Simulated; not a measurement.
An ordered 4-atom cell of LaScN2 on the wurtzite lattice (P3m1), relaxed with r2SCAN in a plane-wave code. It is trigonal, P3m1 (No. 156); a = 3.820 Å, c = 5.720 Å in the conventional setting, 18.07 Å³ an atom. Sc is surrounded by 4 N at 2.04–2.24 Å; La is surrounded by 4 N at 2.32–2.57 Å; N is surrounded by 1 Sc at 2.04 Å and 3 La at 2.32 Å; N is surrounded by 3 Sc at 2.24 Å and 1 La at 2.57 Å.

The axes x, y and z are those of this cell:
```xyz
4
Lattice="3.8199 0.0000 0.0000 -1.9099 3.3081 0.0000 0.0000 0.0000 5.7196" Properties=species:S:1:pos:R:3 pbc="T T T"
Sc    0.0000    2.2054   -0.0223
La    1.9099    1.1027    2.7253
N     0.0000    2.2054    2.0148
N     1.9099    1.1027    5.2913
```

Unstrained: The PBE gap is indirect, 1.989 eV (M to Γ), below the direct gap of 2.305 eV at Γ. r2SCAN gives an indirect gap of 2.354 eV, from M to Γ; the least direct gap is 2.650 eV at Γ–M (0.83 of the way from Γ). With HSE06 the valence top lies at M and the conduction bottom at Γ, 3.007 eV higher; the smallest vertical gap, at Γ–M (0.67 of the way from Γ), is 3.377 eV. Meshes: PBE 12×12×4, r2SCAN 12×12×4, HSE06 6×6×4. Strains are changes of length per length. After each strain the atoms were relaxed again with r2SCAN within the symmetry that the strain leaves, so tilts or polar shifts that break it weren't tested; points keep the names that they have in the unstrained zone. No spin polarisation and no zero-point or thermal motion; the cell was built from a prototype and may be hypothetical.

(1) Estimate what uniaxial -3.41 % along x, other directions held does to the gap.

Results:

(1) PBE: the gap goes from 1.989 to 1.924 eV (-0.065 eV); the edges move from M → Γ to L → Γ. r2SCAN: the gap goes from 2.354 to 2.296 eV (-0.058 eV); the edges move from M → Γ to L → Γ. HSE06: the gap goes from 3.007 to 2.987 eV (-0.020 eV); the edges move from M → Γ to L → Γ. The r2SCAN energy rises by 9.7 meV an atom.

The runs are scalar-relativistic, without spin-orbit coupling.

The meshes of the hybrids are coarse, so their gaps aren't converged to the digits shown.

Wall-clock times with 4 atoms in the input: PBE band structure, 4.5 s on 2 threads; PBE single point, 9.4 s on 4 threads; r2SCAN single point (2 runs), 7.8 to 23 s each on 2 to 4 threads; PBE relaxation, 15 s on 2 threads; r2SCAN relaxation, 31 s on 2 threads; HSE06 single point (2 runs), 93 s to 2.2 min each on 2 to 4 threads. They ran on Intel Xeon Gold 6455B (Sapphire Rapids), where recorded. This isn't a like-for-like benchmark. Some hosts were shared with other jobs. The program was a development build.
